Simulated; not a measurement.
Level of theory: DFT PBE, scalar-relativistic, plane waves, PAW. Cutoff 420 eV, Γ-centred meshes of about 0.25 Å⁻¹ or finer for metals and 0.3 Å⁻¹ for insulators (2π included), Gaussian smearing. No spin polarisation.

Temperature and zero-point effects are left out.

Two relaxed structures of HfZrSe3:

A.

```
CELL_PARAMETERS angstrom
3.32158 1.91771 6.29057
-3.32158 1.91771 6.29057
0.00000 -3.83543 6.29057
ATOMIC_POSITIONS crystal
Zr 0.66621 0.66621 0.66621
Zr 0.33379 0.33379 0.33379
Hf 0.83181 0.83181 0.83181
Hf 0.16819 0.16819 0.16819
Se 0.91780 0.58371 0.24504
Se 0.24504 0.91780 0.58371
Se 0.58371 0.24504 0.91780
Se 0.08220 0.41629 0.75496
Se 0.75496 0.08220 0.41629
Se 0.41629 0.75496 0.08220
```

B.

```
CELL_PARAMETERS angstrom
3.75775 0.00000 0.00000
-1.87888 3.25431 0.00000
0.00000 0.00000 10.13210
ATOMIC_POSITIONS crystal
Zr 0.33333 0.66667 0.48126
Hf 0.00000 0.00000 0.15587
Se 0.33333 0.66667 0.00061
Se 0.66667 0.33333 0.31455
Se 0.66667 0.33333 0.64271
```

Problem. Which would you expect to be lower, and how large is the difference?

Solution. A is lower, by 34 meV/atom. A has Zr and Hf ordered on corundum sites, space group R-3 (No. 148), 24.0 Å³/atom and no gap on its mesh; B has space group P3m1 (No. 156), 24.8 Å³/atom and no gap. Counting Se atoms around Hf and Zr (those within 1.25 times the shortest such distance or 1.15 times the sum of covalent radii), A and B both have Hf 6, Zr 6. Both come from trial cells of a structure search, whose lowest cell (R-3, 23.6 Å³/atom) lies 74 meV/atom below the lower of the two.

Weakly bound directions are ill-defined at this level, which has no dispersion term (P3m1), and this can change margins and order among such cells. These runs have no spin–orbit coupling, which can matter for Hf. Trial moments fell under 0.15 μB along the way in R-3 and P3m1; another start might hold them. Cells relaxed within their symmetry can be saddle points. Some candidate types were left out of the draw beforehand, so a known form may be missing.

Wall-clock times with 5 to 10 atoms in the input, where recorded: PBE single point (2 runs), 43 to 49 s each; PBE cell relaxation (3 runs), 5.1 to 7.7 min each. They ran on one thread of Intel Xeon Platinum 8259CL (Skylake/Cascade Lake). Launch command: `dft run input.yaml --threads 1 --pin off --max-ram 2560MiB --backend cpu --events-out ev --progress --plain --runs-dir out`. This isn't a like-for-like benchmark. The hosts were shared, so the times are rough. The program was a development build.
